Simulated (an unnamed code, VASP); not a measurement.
## MoS3: VASP beside the unnamed code

Wanted: the spread between two codes on one cell, functional and k mesh. The cell is generated by rule, not measured, and may not be a known phase. The cell is taken from a series of runs on this material, whose earlier steps may have relaxed, scaled, displaced or heated it; both programs get it as it stands.

Program: the unnamed code. Level of theory: plane waves, with VASP 6.6.1 beside it; PBEsol. Results are calculated unless marked as measured.

The structure was built from a prototype and need not be the compound's stable phase.

### 1. The starting structure

It takes space group P4/nmm (No. 129, tetragonal). The conventional cell has a = 6.547 Å, b = 6.547 Å, c = 4.630 Å, α = 90.00°, β = 90.00°, γ = 90.00°. Mo has 6 S at 2.08 to 2.55 Å nearest. S has 2 Mo at 2.36 Å nearest. Nearest to S lie 2 Mo at 2.08 to 2.55 Å. Farther neighbours and most contacts between anions are not listed.

### 2. The unnamed code: single point, PBEsol, pair 1

Unnamed-code runs on norm-conserving files, of PseudoDojo where its log says so.

With cell and atoms fixed, the geometry can't cause a difference; cores, projectors, grids and the points listed under the comparison can.

Contents of input.yaml:

```yaml
crystal:
  lattice:
    - [-4.6295550062, 0.0, 0.0]
    - [0.0, -4.6295550062, -4.6295550062]
    - [0.0, -4.6295550062, 4.6295550062]
  atoms:
    - { symbol: Mo, position: [-0.0972015668, 1.0, 0.0] }
    - { symbol: Mo, position: [0.0972015668, 0.5, 0.5] }
    - { symbol: S, position: [1.0, 0.25, 0.75] }
    - { symbol: S, position: [1.0, 0.75, 0.25] }
    - { symbol: S, position: [0.0, 0.75, 0.75] }
    - { symbol: S, position: [0.0, 0.25, 0.25] }
    - { symbol: S, position: [0.5461393186, 0.5, 0.5] }
    - { symbol: S, position: [0.4538606814, 0.0, 0.0] }
kpoints:
  mp_grid: { grid: [8, 6, 6] }
hamiltonian:
  xc: pbesol
  pseudopotentials: { kind: nc, accuracy: standard }
scf:
  occupations: { method: methfessel_paxton, width: 0.15 }
output:
  forces: true
  stress: true
  eigenvalues: true
```

Run with:

```console
$ dft run input.yaml --threads 4 --pin off --max-ram 7168MiB --backend cpu --events-out ev --progress --plain --runs-dir out
```

Numbers of over 12 decimals in the logs are rounded to 6 here.

The program printed:

```text
Engine: dft, aarch64-unknown-linux-gnu
Pseudopotentials: kind: nc
Pseudopotential: Mo, nc, valence charge 14, recommended cutoff 1088.45545 eV (normal), Mo.nc.paw (PseudoDojo's, or run here from an input of PseudoDojo's; its table is named by hamiltonian.pseudopotentials.accuracy)
Pseudopotential: S, nc, valence charge 6, recommended cutoff 707.496042 eV (normal), S.nc.paw (PseudoDojo's, or run here from an input of PseudoDojo's; its table is named by hamiltonian.pseudopotentials.accuracy)
Functional definition: PBEsol
  exchange = pbesol_x
  correlation = pbesol_c
Crystal: 8 atoms, lattice volume = 198.448 Å³
Basis set: ecut = 1088.45545 eV, 16285 PW (Γ), exchange–correlation on 100×144×144 points (8 copies of the dense FFT grid, shifted against one another)
Bands: 40, of which v1, the nominal top of the filled ones, is band 32 counted from 1 (31 counted from 0)
Symmetry: 16 space group operations
Space group: P4/nmm (ITA 129), of the structure as read, at distance tolerance 5.8e-5 Å
k-points: 50 of 288
Non-local potential: Mo, projectors of the file, l = 0: 2, l = 1: 2, l = 2: 2
Non-local potential: S, projectors of the file, l = 0: 2, l = 1: 2, l = 2: 2
Initial density: superposition of atomic densities (chi_scale 0.1, normalization cell, long waves kept (reshape's long-wave potential 0.00 eV rms))
Initial wavefunctions: pseudopotential atomic-orbital guess
Functional: x = pbesol(κ = 0.804, μ = 0.123457), c = pbesol(β = 0.046)
SCF iter   1: F=—  HF=-5625.729898 eV  |F-HF|=—  |Δ(HF+E_count)|=         —  Δρ=6.73e-2  dr2=1.35e1  ethr=3.10e-3  ⟨swp⟩=8.2  Hψ=10318  notcnv=0
preconditioner: auto → LDOS  [metal: Δε(μ)=0.026 eV  Ē_g=7.472 eV  σ=0.150 eV  W_gap=0.15  n_scr=38 (ndim 8)  ℏωp=18.3 eV  f_vac=0.099  D(μ)=2.65/eV (n_scr^D=10)  β→1.0]
SCF iter   2: F=—  HF=-5629.546808 eV  |F-HF|=—  |Δ(HF+E_count)|=    3.82e0  S|Δr|=    0.00e0  Δρ=1.15e-1  dr2=5.48e1  ethr=3.10e-3  ⟨swp⟩=5.0  Hψ=6290  notcnv=0  defer=85  recentre
SCF iter   3: F=—  HF=-5623.581092 eV  |F-HF|=—  |Δ(HF+E_count)|=    5.97e0  S|Δr|=    0.00e0  Δρ=2.47e-2  dr2=1.48e0  ethr=3.10e-3  ⟨swp⟩=5.3  Hψ=6047  notcnv=0  defer=29
SCF iter   4: F=—  HF=-5623.298746 eV  |F-HF|=—  |Δ(HF+E_count)|=   2.82e-1  S|Δr|=    0.00e0  Δρ=6.38e-3  dr2=1.58e-1  ethr=2.31e-3  ⟨swp⟩=3.2  Hψ=4042  notcnv=0  defer=63
SCF iter   5: F=—  HF=-5623.281044 eV  |F-HF|=—  |Δ(HF+E_count)|=   1.77e-2  S|Δr|=    0.00e0  Δρ=2.02e-3  dr2=1.41e-2  ethr=2.47e-4  ⟨swp⟩=1.4  Hψ=2275  notcnv=0  defer=63
SCF iter   6: F=—  HF=-5623.279033 eV  |F-HF|=—  |Δ(HF+E_count)|=   2.01e-3  S|Δr|=    0.00e0  Δρ=3.71e-4  dr2=2.63e-4  ethr=2.21e-5  ⟨swp⟩=2.1  Hψ=2587  notcnv=0  defer=63
SCF iter   7: F=—  HF=-5623.279000 eV  |F-HF|=—  |Δ(HF+E_count)|=   3.32e-5  S|Δr|=    0.00e0  Δρ=5.86e-5  dr2=5.15e-6  ethr=4.12e-7  ⟨swp⟩=2.5  Hψ=3633  notcnv=0  defer=63
SCF iter   8: F=—  HF=-5623.279007 eV  |F-HF|=—  |Δ(HF+E_count)|=   6.98e-6  S|Δr|=    0.00e0  Δρ=1.01e-5  dr2=2.44e-7  ethr=8.04e-9  ⟨swp⟩=2.4  Hψ=3640  notcnv=0  defer=63
SCF iter   9: F=-5623.279007 eV  HF=-5623.279007 eV  |F-HF|=6.50e-9  |Δ(HF+E_count)|=  4.57e-10  S|Δr|=    0.00e0  Δρ=1.83e-6  dr2=8.34e-9  ethr=1.56e-10  ⟨swp⟩=13.5  Hψ=11759  notcnv=0
SCF 1 converged in 9 iterations: F = -5623.279007 eV  dr2 = 8.34e-9
SCF converged after 9 iterations
Stability not checked: this state was not tested for a lower state beside it, because cold or Methfessel-Paxton smearing, or corrected tetrahedra, fill the levels in a way that the test cannot read (fill_not_monotonic; see scf.lower_state_search)
Free energy (F): -5623.279007 eV
Harris-Foulkes:  -5623.279007 eV  (|F-HF|=6.50e-9)
Internal energy: -5623.268390 eV  (E = F + TS)
E sigma→0 (E₀):  -5623.276353 eV
Entropy (-TS):   -0.010617 eV (-1.327 meV/atom)
Fermi energy:    5.373314 eV
Step filling:    the computed levels leave a gap of 0.0045 eV = 0.0 smearing widths at the electron count; against every level under it full and every level over it empty, smearing changes F+E_penalty+E_count by -2.513 meV and its σ→0 estimate by +0.141 meV
--- Per-component energies (eV) ---
  E_band       = -598.361782
  E_kinetic    = 1831.038227
  E_local      = -5629.447164  (includes V_loc(G=0)·N_el)
  E_nonlocal   = 718.494589
  E_hartree    = 1774.310889
  E_xc         = -1065.727225
  E_vxc        = -1067.071356  (∫ρ·V_xc dr)
  E_ewald      = -3251.937706
  E_smearing   = -0.010617  (= −TS)
  E_closure    = 0.000000  (closes the sum)
  Σ components = -5623.279007   (vs F -5623.279007, Δ=0.00e0)
--- Forces (eV/Å), atoms counted from 1 ---
  atom   1  Mo    -2.03140481     0.00000000     0.00000000
  atom   2  Mo     2.03140481     0.00000000    -0.00000000
  atom   3  S      0.00000000    -0.00000000    -0.00000000
  atom   4  S      0.00000000     0.00000000    -0.00000000
  atom   5  S      0.00000000     0.00000000     0.00000000
  atom   6  S      0.00000000     0.00000000     0.00000000
  atom   7  S     -1.39254585    -0.00000000    -0.00000000
  atom   8  S      1.39254585     0.00000000    -0.00000000
  max |Σ_I F_I| component: 6.66e-16 eV/Å
--- Stress (GPa, compression-positive) ---
        6.744103      -0.000000      -0.000000
       -0.000000      -2.803100      -0.000000
       -0.000000      -0.000000      -2.803100
  P = ⅓ Tr σ = 0.3793 GPa (3.793 kbar)
--- Band table (eV; the first three rows and the last of 50) ---
  k-point 0: bands = [... 28 lower, 4.4853, 4.6360, 4.6360, 4.6800, 4.6800, 4.7114, 5.5906, 5.8628, ... 4 higher]
  k-point 1: bands = [... 28 lower, 3.9383, 4.2027, 4.5315, 4.9380, 5.2112, 5.2288, 5.7442, 5.8454, ... 4 higher]
  k-point 2: bands = [... 28 lower, 3.4599, 3.8145, 4.5741, 5.2868, 5.4373, 5.7854, 5.9735, 6.2356, ... 4 higher]
  k-point 49: bands = [... 28 lower, 3.7750, 3.7750, 5.7049, 5.7049, 6.7406, 6.7406, 6.8303, 6.8303, ... 4 higher]
```

The job ended after 23 s (4 threads of Arm Neoverse V2, shared host).

The run ends at a pressure of 0.38 GPa, with forces up to 2.0 eV/Å.

### 3. VASP: single point, PBEsol, pair 1

The same cell, functional, mesh and smearing now go to VASP, with its own data sets.

Lines of VASP's logs that name or quote its potential files are left out.

Contents of INCAR:

```
SYSTEM = MoS3
PREC = Accurate
ENCUT = 500
EDIFF = 1E-06
NELM = 120
ISMEAR = 1
SIGMA = 0.15
LREAL = .FALSE.
ALGO = Normal
GGA = PS
NBANDS = 40
LASPH = .TRUE.
LORBIT = 11
LWAVE = .FALSE.
LCHARG = .FALSE.
ISIF = 2
GGA_COMPAT = .FALSE.
KPAR = 2
```

Contents of POSCAR:

```
MoS3
1.0
   -4.6295550062      0.0000000000      0.0000000000
    0.0000000000     -4.6295550062     -4.6295550062
    0.0000000000     -4.6295550062      4.6295550062
Mo S
2 6
Direct
    0.9027984332      0.0000000000      0.0000000000
    0.0972015668      0.5000000000      0.5000000000
    0.0000000000      0.2500000000      0.7500000000
    0.0000000000      0.7500000000      0.2500000000
    0.0000000000      0.7500000000      0.7500000000
    0.0000000000      0.2500000000      0.2500000000
    0.5461393186      0.5000000000      0.5000000000
    0.4538606814      0.0000000000      0.0000000000
```

Contents of KPOINTS:

```
Automatic mesh
0
Gamma
8 6 6
0 0 0
```

Potentials, in the order of the species: Mo_sv and S (PBE family, release 64).

Run with:

```console
$ mpirun -np 2 vasp_std
```

The program printed:

```text
[banner, memory and clock lines left out]
running    2 mpi-ranks, on    1 nodes
 distrk:  each k-point on    1 cores,    2 groups
 distr:  one band on    1 cores,    1 groups

 POSCAR found type information on POSCAR MoS
 POSCAR found :  2 types and       8 ions
|                                                                             |
|               ----> ADVICE to this user running VASP <----                  |
|                                                                             |
|     You enforced a specific xc type in the INCAR file but a different       |
|     [... a line on the potential file left out ...]
|     I HOPE YOU KNOW WHAT YOU ARE DOING!                                     |
|                                                                             |

 LDA part: xc-table for (Slater+PW92), standard interpolation
 POSCAR, INCAR and KPOINTS ok, starting setup
 FFT: planning ... GRIDC
 FFT: planning ... GRID_SOFT
 FFT: planning ... GRID
 WAVECAR not read
 entering main loop
       N       E                     dE             d eps       ncg     rms          rms(c)
DAV:   1     0.475366700631E+03    0.47537E+03   -0.31728E+04  4480   0.139E+03
DAV:   2    -0.213462280297E+02   -0.49671E+03   -0.47965E+03  5088   0.330E+02
DAV:   3    -0.545573536554E+02   -0.33211E+02   -0.31976E+02  5064   0.763E+01
DAV:   4    -0.554238769519E+02   -0.86652E+00   -0.86197E+00  4736   0.127E+01
DAV:   5    -0.554500219288E+02   -0.26145E-01   -0.26125E-01  5032   0.218E+00    0.393E+01
DAV:   6    -0.543745965607E+02    0.10754E+01   -0.34715E+01  4152   0.329E+01    0.187E+01
DAV:   7    -0.507281572685E+02    0.36464E+01   -0.27056E+01  4056   0.288E+01    0.127E+01
DAV:   8    -0.497938229417E+02    0.93433E+00   -0.24770E+00  4168   0.904E+00    0.237E+00
DAV:   9    -0.497890541868E+02    0.47688E-02   -0.22529E-01  5168   0.217E+00    0.139E+00
DAV:  10    -0.497862510087E+02    0.28032E-02   -0.22437E-02  4472   0.860E-01    0.534E-01
DAV:  11    -0.497858598506E+02    0.39116E-03   -0.42097E-03  4936   0.374E-01    0.874E-02
DAV:  12    -0.497861405098E+02   -0.28066E-03   -0.56993E-04  5120   0.110E-01    0.758E-02
DAV:  13    -0.497862823089E+02   -0.14180E-03   -0.18054E-04  4512   0.686E-02    0.250E-02
DAV:  14    -0.497863463631E+02   -0.64054E-04   -0.43168E-05  4592   0.297E-02    0.983E-03
DAV:  15    -0.497863592221E+02   -0.12859E-04   -0.10550E-05  4184   0.130E-02    0.431E-03
DAV:  16    -0.497863614728E+02   -0.22506E-05   -0.17077E-06  3408   0.510E-03    0.249E-03
DAV:  17    -0.497863621260E+02   -0.65320E-06   -0.71546E-07  2728   0.341E-03
   1 F= -.49786362E+02 E0= -.49782973E+02  d E =-.101688E-01
```

OUTCAR, selected parts (step 3):

```text
ion  position               nearest neighbor table
   1  0.903  0.000  0.000-   8 2.08   4 2.36   5 2.36   6 2.36   3 2.36   8 2.55
   2  0.097  0.500  0.500-   7 2.08   4 2.36   5 2.36   6 2.36   3 2.36   7 2.55
   3  0.000  0.250  0.750-   1 2.36   2 2.36
   4  0.000  0.750  0.250-   1 2.36   2 2.36
   5  0.000  0.750  0.750-   1 2.36   2 2.36
   6  0.000  0.250  0.250-   1 2.36   2 2.36
   7  0.546  0.500  0.500-   2 2.08   2 2.55
   8  0.454  0.000  0.000-   1 2.08   1 2.55

  LATTYP: Found a simple tetragonal cell.
 ALAT       =     6.5471794775
 C/A-ratio  =     0.7071067812

 Subroutine GETGRP returns: Found 16 space group operations
 (whereof  8 operations were pure point group operations)

The static configuration has the point symmetry C_4v.
 The point group associated with its full space group is D_4h.

 Found     50 irreducible k-points:

   k-points           NKPTS =     50   k-points in BZ     NKDIM =     50   number of bands    NBANDS=     40

   dimension x,y,z NGX =    36 NGY =   48 NGZ =   48
   dimension x,y,z NGXF=    72 NGYF=   96 NGZF=   96

   ENCUT  =  500.0 eV  36.75 Ry    6.06 a.u.   8.44 11.94 11.94*2*pi/ulx,y,z

   NELECT =      64.0000    total number of electrons

 k-points in reciprocal lattice and weights: Automatic mesh
   0.00000000  0.00000000  0.00000000       0.003
   0.12500000  0.00000000  0.00000000       0.007
   0.25000000  0.00000000  0.00000000       0.007
   0.37500000  0.00000000  0.00000000       0.007
   0.50000000  0.00000000  0.00000000       0.003
   0.00000000  0.16666667  0.00000000       0.014
   0.12500000  0.16666667  0.00000000       0.028
   0.25000000  0.16666667  0.00000000       0.028
   0.37500000  0.16666667  0.00000000       0.028
[...]
0.37500000  0.50000000  0.50000000       0.007
   0.50000000  0.50000000  0.50000000       0.003

 average (electrostatic) potential at core
       1 -79.1931       2 -79.1931       3 -88.2060       4 -88.2060       5 -88.2060
       6 -88.2060       7 -88.5966       8 -88.5966

 E-fermi :   3.2348

 k-point     1 :       0.0000    0.0000    0.0000
  band No.  band energies     occupation
    ...
     30       2.5003      2.00000
     31       2.5003      2.00000
     32       2.5411      2.00000
     33       2.5411      2.00000
     34       2.5722      2.00000
     35       3.4683     -0.05017
     36       3.7393     -0.00002
     37       3.7573     -0.00001
     38       4.6690     -0.00000
     39       5.1856     -0.00000
    ...

 k-point     2 :       0.1250    0.0000    0.0000
  band No.  band energies     occupation
    ...
     30       2.2681      2.00000
     31       2.5286      2.00000
     32       2.5286      2.00000
     33       2.9244      2.01270
     34       2.9244      2.01270
     35       3.7355     -0.00002
     36       3.7602     -0.00001
     37       4.3349     -0.00000
     38       4.6689     -0.00000
     39       5.7281     -0.00000
    ...

 k-point     3 :       0.2500    0.0000    0.0000
  band No.  band energies     occupation
    ...
     28       2.1056      2.00000
     29       2.4596      2.00000
     30       2.4596      2.00000
     31       2.5438      2.00000
     32       2.5438      2.00000
     33       3.7260     -0.00004
     34       3.7356     -0.00002
     35       3.7356     -0.00002
     36       3.7673     -0.00001
     37       4.6688     -0.00000
    ...

  Total        8.1130772     -3.5551247     -3.5551247      0.0000000      0.0000000      0.0000000
  in kB       65.5010786    -28.7023648    -28.7023648      0.0000000      0.0000000      0.0000000
  external PRESSURE =       2.6987830 kB  Pullay stress =       0.0000000 kB

  energy-cutoff  :      500.00
  volume of cell :      198.45
      direct lattice vectors                 reciprocal lattice vectors
    -4.629555006  0.000000000  0.000000000    -0.216003482  0.000000000  0.000000000
     0.000000000 -4.629555006 -4.629555006     0.000000000 -0.108001741 -0.108001741
     0.000000000 -4.629555006  4.629555006     0.000000000 -0.108001741  0.108001741

 POSITION                                       TOTAL-FORCE (eV/Angst)
 -----------------------------------------------------------------------------------
     -4.17956      0.00000      0.00000        -1.972383      0.000000     -0.000000
     -0.45000     -4.62956      0.00000         1.972383      0.000000     -0.000000
      0.00000     -4.62956      2.31478         0.000000      0.000000     -0.000000
      0.00000     -4.62956     -2.31478         0.000000      0.000000     -0.000000
      0.00000     -6.94433      0.00000         0.000000      0.000000     -0.000000
      0.00000     -2.31478      0.00000         0.000000      0.000000     -0.000000
     -2.52838     -4.62956      0.00000        -1.326280      0.000000      0.000000
     -2.10117      0.00000      0.00000         1.326280     -0.000000     -0.000000
 -----------------------------------------------------------------------------------
    total drift:                               -0.000000     -0.000000      0.000000

  FREE ENERGIE OF THE ION-ELECTRON SYSTEM (eV)
  ---------------------------------------------------
  free  energy   TOTEN  =       -49.7863621260 eV

  energy  without entropy=      -49.7761933156  energy(sigma->0) =      -49.78297252

 total charge
# of ion       s       p       d       tot
------------------------------------------
    1        2.326   6.231   3.954  12.511
    2        2.326   6.231   3.954  12.511
    3        1.345   2.315   0.000   3.660
    4        1.345   2.315   0.000   3.660
    5        1.345   2.315   0.000   3.660
    6        1.345   2.315   0.000   3.660
    7        1.371   2.323   0.000   3.694
    8        1.371   2.323   0.000   3.694
--------------------------------------------------
tot         12.773  26.367   7.908  47.048

[... 3 further parts left out ...]
```

The run ends at a pressure of 0.27 GPa, with forces up to 2.0 eV/Å.

### 4. Comparison

Known differences besides the potentials themselves: the cutoff is 1088.46 eV in the unnamed code and 500 eV in VASP. Total energies have different zeros and are not compared.

The two programs side by side:

```csv
quantity,unnamed code,VASP,difference
pressure (GPa),0.38,0.27,+0.11
```

Forces (eV/Å; atoms numbered as in POSCAR):

```csv
atom,"unnamed code x, y, z","VASP x, y, z"
Mo1,"-2.031, 0.000, 0.000","-1.972, 0.000, 0.000"
Mo2,"2.031, 0.000, 0.000","1.972, 0.000, 0.000"
S3,"0.000, 0.000, 0.000","0.000, 0.000, 0.000"
S4,"0.000, 0.000, 0.000","0.000, 0.000, 0.000"
S5,"0.000, 0.000, 0.000","0.000, 0.000, 0.000"
S6,"0.000, 0.000, 0.000","0.000, 0.000, 0.000"
S7,"-1.393, 0.000, 0.000","-1.326, 0.000, 0.000"
S8,"1.393, 0.000, 0.000","1.326, 0.000, 0.000"
```

The forces differ by 26 meV/Å r.m.s., which is 3.7 % of the r.m.s. force of 0.686 eV/Å (both taken over all components).

(Part 1 of 2 ends here.)

[Lines on the potential files, build, host, timing and source positions are cut from VASP's logs without a mark.]

[Logs are printed without paths, hosts, clocks, repeated set-up lines and the standing remarks that a program may print on its own settings, such as how far it seeks lower states.]

[Hosts, paths, dates, database ids (printed as entryN), source tags and the programs' standing remarks are cut or masked in the printed files.]

[VASP runs that did not converge can be left out without a line of their own.]
